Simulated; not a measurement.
Method: DFT PBE, scalar-relativistic, plane waves, PAW. Settings: cutoff 420 eV, Γ-centred meshes spaced at most about 0.3 Å⁻¹, and about 0.25 Å⁻¹ or finer for metals (2π included), Gaussian smearing. No spin polarisation.

Temperature and zero-point effects are left out.

Compare these two cells of WCl, each relaxed at this level.

A.

```xyz
4
Lattice="1.6378 0.9456 9.5786 -1.6378 0.9456 9.5786 0.0000 -1.8912 9.5786" Properties=species:S:1:pos:R:3 pbc="T T T"
W     0.0000    0.0000   18.3174
W     0.0000    0.0000   10.4183
Cl    0.0000    0.0000   25.9643
Cl    0.0000    0.0000    2.7714
```

B.

```xyz
4
Lattice="2.7507 -1.5878 0.0000 2.7507 1.5878 0.0000 -0.1032 0.0000 9.6146" Properties=species:S:1:pos:R:3 pbc="T T T"
W     3.6203    0.0000    5.7307
W     1.7780    0.0000    3.8839
Cl    1.7861    0.0000    7.5487
Cl    3.6121    0.0000    2.0659
```

Problem. Which is lower in energy, and by how much?

Solution. B is lower, by 175 meV/atom. A has space group R-3m (No. 166), 22.3 Å³/atom and no gap on its mesh; B has space group C2/m (No. 12), 21.0 Å³/atom and no gap. In A, around W lie 3 W at 2.53 Å, 3 Cl at 2.70 Å and 6 W at 3.28 Å; Cl is surrounded by 3 W at 2.70 Å and 6 Cl at 3.28 Å. In B, W is surrounded by 3 Cl at 2.58 Å and 3 W at 2.60–2.61 Å; Cl has 3 W at 2.58 Å. Origin: A, invented; B, invented, then shaken at random and relaxed again.

No dispersion correction is applied, so the spacing and binding between layers, chains or molecules are poorly described (R-3m, C2/m), and this can change margins and order among such cells. Spin–orbit coupling, which can matter for W, is left out. Cells relaxed within their symmetry can be saddle points.
